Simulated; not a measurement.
## Relaxing phosphorus (dhcp)

Level of theory: DFT, BLYP, plane waves (420 eV) with PAW, scalar-relativistic. (PAW data from PBE, frozen cores regenerated.)

k-point mesh 13×13×4, Fermi-Dirac smearing 0.1 eV, no spin polarisation. Cell and atoms relax.

Starting structure:

```yaml
crystal:
  lattice:
    - [2.78185738, 0.0, 0.0]
    - [-1.39092869, 2.4091591608, 0.0]
    - [0.0, 0.0, 9.0855462031]
  atoms:
    - { symbol: P, position: [0.0, 0.0, 0.0] }
    - { symbol: P, position: [0.0, 0.0, 0.5] }
    - { symbol: P, position: [0.3333333333, 0.6666666667, 0.25] }
    - { symbol: P, position: [0.6666666667, 0.3333333333, 0.75] }
hamiltonian:
  xc: blyp
  pseudopotentials:
    kind: paw
    paw:
      P: "pseudopotentials/P.paw"
basis:
  ecutwfc: 420
  fft_grid_basis: typed
kpoints:
  mp_grid: { grid: [13, 13, 4], shift: [0, 0, 0] }
magnetization:
  spin_polarized: false
scf:
  occupations: { method: fermi_dirac, width: 0.1 }
relax:
  max_steps: 60
  f_tol: 0.01
  cell: {}
output:
  write_density: true
  write_potential: true
  elf: true
  volumetric_format: npy
```

What cell does the relaxation end in?

P6_3/mmc with a = 2.713 Å, c = 10.651 Å (c/a = 3.926); 16.97 Å³ per atom against 15.22 at the start (11.5 %).

How much energy does the relaxation gain?

73.7 meV per atom.

Path of the relaxation (the plane waves are chosen anew near the end, which can shift the energy a little):

```json
{"step": "0", "E − E(final) (meV/atom)": "73.70", "V (Å³/atom)": "15.223", "P (GPa)": "7.76", "max force (eV/Å)": "0.000"}
{"step": "1", "E − E(final) (meV/atom)": "38.96", "V (Å³/atom)": "16.576", "P (GPa)": "0.70", "max force (eV/Å)": "0.000"}
{"step": "2", "E − E(final) (meV/atom)": "36.40", "V (Å³/atom)": "16.757", "P (GPa)": "-0.08", "max force (eV/Å)": "0.000"}
{"step": "3", "E − E(final) (meV/atom)": "24.10", "V (Å³/atom)": "17.079", "P (GPa)": "-1.47", "max force (eV/Å)": "0.000"}
{"step": "4", "E − E(final) (meV/atom)": "9.43", "V (Å³/atom)": "17.199", "P (GPa)": "-1.68", "max force (eV/Å)": "0.000"}
{"step": "5", "E − E(final) (meV/atom)": "5.46", "V (Å³/atom)": "16.787", "P (GPa)": "0.37", "max force (eV/Å)": "0.000"}
{"step": "6", "E − E(final) (meV/atom)": "5.04", "V (Å³/atom)": "16.840", "P (GPa)": "-0.03", "max force (eV/Å)": "0.000"}
{"step": "7", "E − E(final) (meV/atom)": "4.99", "V (Å³/atom)": "16.839", "P (GPa)": "0.02", "max force (eV/Å)": "0.000"}
{"step": "8", "E − E(final) (meV/atom)": "0.45", "V (Å³/atom)": "16.839", "P (GPa)": "0.36", "max force (eV/Å)": "0.000"}
{"step": "9", "E − E(final) (meV/atom)": "0.05", "V (Å³/atom)": "16.921", "P (GPa)": "0.15", "max force (eV/Å)": "0.000"}
{"step": "10", "E − E(final) (meV/atom)": "0.02", "V (Å³/atom)": "16.971", "P (GPa)": "-0.01", "max force (eV/Å)": "0.000"}
{"step": "11", "E − E(final) (meV/atom)": "0.00", "V (Å³/atom)": "16.971", "P (GPa)": "-0.01", "max force (eV/Å)": "0.000"}
```

Cost: the BLYP relaxation behind this (4 atoms in its input) took 26 s (wall time) on 2 threads (processor not recorded). The program was a development build.
